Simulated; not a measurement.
## CrB-type GdSi

Method: PBE, scalar-relativistic; collinear spin; PAW, 420 eV, Γ-centred 10×10×8 mesh, 0.05 eV Gaussian smearing. The datasets are the program's generated set soft_2.

```xyz
4
Lattice="2.1474 -5.3637 0.0000 2.1474 5.3637 0.0000 0.0000 0.0000 3.8760" Properties=species:S:1:pos:R:3 pbc="T T T"
Gd    2.1474   -3.8396    0.9690
Gd    2.1474    3.8396    2.9070
Si    2.1474   -0.7822    0.9690
Si    2.1474    0.7822    2.9070
```

This is a trial structure; measured cells of the compound in the Crystallography Open Database are in space group Pnma.

Magnetic state: ferromagnetic, site spin moments Gd 7.07 μB.

The geometry was relaxed with PBE and stays fixed; the gap of the first row includes a band path, the others are on their meshes. A negative pressure means that the level wants a smaller cell.

```csv
level,k-mesh,gap (eV),P (GPa),largest spin moment (μB),f electrons (Löwdin)
PBE,10×10×8,metal,0.0,7.07,7.09
```

Question: What do the gap, the largest spin moment and the pressure become under PBEsol (10×10×8)?

Answer: Gap zero (metallic), pressure -3.0 GPa, largest spin moment 7.07 μB.

Question: And under LDA (10×10×8): gap, the largest spin moment, pressure?

Answer: Gap zero (metallic), pressure -5.1 GPa, largest spin moment 7.02 μB.

**Why the levels differ.**

To first order a pressure P at this geometry moves the equilibrium volume by ΔV/V ≈ P/B0, with B0 = 81 GPa from PBE's equation of state: PBEsol −3.00/81.0 = −3.7 %, about 21.5 Å³/atom; LDA −5.10/81.0 = −6.3 %, about 20.9 Å³/atom (from 22.32). These are estimates, not relaxations, and those over 6 % overshoot where the cell shrinks, since it stiffens.

The pressures rise from LDA over PBEsol to PBE. The gradient terms favour an uneven density and so weaken the binding; PBEsol's are smaller than PBE's, and LDA has none.

No row holds spin–orbit coupling, which matters for elements this heavy.

Without a U the 4f levels of Gd lie too near the Fermi level, so their share of the states there, and what hangs on it, is overstated. The run wasn't fully tested for a lower electronic state.

Pressures are a third of the stress tensor's trace.

Time and hardware: 8 of the runs behind this (inputs of 4 atoms) needed 30 s to 2.6 min of wall time each (median 2.2 min), on 2 threads of Arm Neoverse V1 or Arm Neoverse V2. Among them: PBEsol single point, 30 s; LDA single point, 33 s; PBE fixed-volume relaxation (5 runs), 2 to 2.6 min each. Launch command: `dft run input.yaml --threads 2 --pin off --max-ram 2662MiB --backend cpu --events-out ev --progress --plain --runs-dir out`. Each time covers all that its run computed. The hosts were shared, and the program was a development build.
